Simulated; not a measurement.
**Equation of state of rhenium, bcc**

All numbers below come from DFT, LDA (PW92), plane waves (420 eV) with PAW, scalar-relativistic. (PAW data from PBE, frozen cores regenerated.)

The cell is scaled uniformly from the relaxed one, with fractional coordinates and shape fixed. Energies are extrapolated to zero smearing, pressures are those at the given smearing. Magnetic state: spin not included.

```
V (Å³/atom)  E − E₀ (meV/atom)  P (GPa)
     12.725              326.7    67.70
     13.303              134.4    40.19
     13.882               31.3    18.10
     14.460               -0.1     0.37
     15.039               26.1   -13.87
     15.617               98.4   -25.27
     16.195              207.6   -34.37
```

Problem. Fit a third-order Birch-Murnaghan equation.

Solution. V₀ = 14.47 Å³/atom, B₀ = 395 GPa, B₀′ = 4.5.

Run times: 7 timed runs behind this needed 0.9 to 0.93 s of wall time each (median 0.9 s), on 2 threads of Arm Neoverse V1. The hosts were shared with other jobs. The program was a development build.
